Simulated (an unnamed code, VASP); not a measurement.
Two plane-wave programs on MgSe

Contents of POSCAR:

```
MgSe
1.0
    0.0000000000      2.9735414855      2.9735414855
    2.9735414855      0.0000000000      2.9735414855
    2.9735414855      2.9735414855      0.0000000000
Mg Se
1 1
Direct
    0.0000000000      0.0000000000      0.0000000000
    0.2500000000      0.2500000000      0.2500000000
```

Contents of INCAR.step1:

```
SYSTEM = MgSe
ALGO     = Normal         ! electronic algorithm
EDIFF    = 1E-5           ! SCF threshold, eV
ENCUT    = 520            ! plane-wave cutoff, eV
GGA      = PE             ! functional
ISIF     = 2              ! what is computed and relaxed
ISMEAR   = 0              ! smearing method
LASPH    = .True.         ! aspherical terms in the spheres
LREAL    = .False.        ! projectors in reciprocal space
LWAVE    = .True.         ! write WAVECAR
NBANDS   = 11             ! bands
NELM     = 60             ! most SCF steps
PREC     = Accurate       ! precision mode
SIGMA    = 0.01           ! smearing width, eV
```

INCAR.step2

```
SYSTEM = MgSe
ALGO     = Normal         ! electronic algorithm
EDIFF    = 1E-6           ! SCF threshold, eV
ENCUT    = 520            ! plane-wave cutoff, eV
GGA      = PE             ! functional
HFSCREEN = 0.2079         ! screening, 1/A
ISIF     = 2              ! what is computed and relaxed
ISMEAR   = 0              ! smearing method
ISTART   = 1            
LASPH    = .True.         ! aspherical terms in the spheres
LCHARG   = .True.         ! write CHGCAR
LELF     = .True.         ! ELF
LHFCALC  = .True.         ! exact exchange
LREAL    = .False.        ! projectors in reciprocal space
LVHAR    = .True.       
LWAVE    = .False.        ! write WAVECAR
NBANDS   = 11             ! bands
NELM     = 60             ! most SCF steps
PREC     = Accurate       ! precision mode
PRECFOCK = Normal       
SIGMA    = 0.01           ! smearing width, eV
```

The input KPOINTS:

```
k-points
0
Gamma
  4 4 4
  0 0 0
```

Input for the unnamed code:

```yaml
crystal:
  lattice:
    - [0.0, 2.9735414855, 2.9735414855]
    - [2.9735414855, 0.0, 2.9735414855]
    - [2.9735414855, 2.9735414855, 0.0]
  atoms:
    - { symbol: Mg, position: [0.0, 0.0, 0.0] }
    - { symbol: Se, position: [0.25, 0.25, 0.25] }
kpoints:
  mp_grid: { grid: [4, 4, 4] }
hamiltonian:
  xc: hse06
scf:
  occupations: { method: fixed }
  n_extra_bands: 4
output:
  forces: true
  stress: true
  eigenvalues: true
```

The cell was built by a generator and needn't be a form met in nature.

Alike in both runs: task single point; functional HSE06; k mesh 4 × 4 × 4; no spin polarisation.

|  | VASP | unnamed code |
| --- | --- | --- |
| version | VASP 6.6.1 | unnamed code |
| potentials or method | VASP PAW PBE potentials, release 64 (Mg, Se) | plane waves, PAW |
| plane-wave cutoff (eV) | 520 | 420 |
| occupations | gaussian, width 0.01 eV | fixed |
| valence electrons in the cell | 8 | 26 |

|  | VASP | unnamed code | unnamed code less VASP |
| --- | --- | --- | --- |
| gap on the k mesh at the Fermi level (eV) | 3.61 | 3.63 | +0.015 |
| pressure (GPa) | 0.0 | 0.3 | +0.22 |

The two sets of potentials don't hold the same shells in valence. The unnamed code warned: «stress_exchange_threshold_loose».

Caveats: the k mesh is coarse (spacing up to 0.46 Å⁻¹), so the values aren't converged, least of all with exact exchange; the PAW data sets were made with another functional, which shifts forces and pressure a little (VASP).

Cost of the runs:

|  | unnamed code | VASP |
| --- | --- | --- |
| wall time | 4.7 s | not given |
| run on | 4 threads | 1 core |
| processor | Arm Neoverse V2 | Intel Xeon Platinum 8559C (Emerald Rapids) |
| launch command | `dft run input.yaml --threads 4 --pin off --max-ram 3686MiB --backend cpu --events-out ev --progress --plain --runs-dir out` | `mpirun -np 1 vasp_std > vasp.out` |

Each run was timed once on a host shared with other jobs, which can slow it. A time includes anything else that the run computed. The unnamed code was a development build.
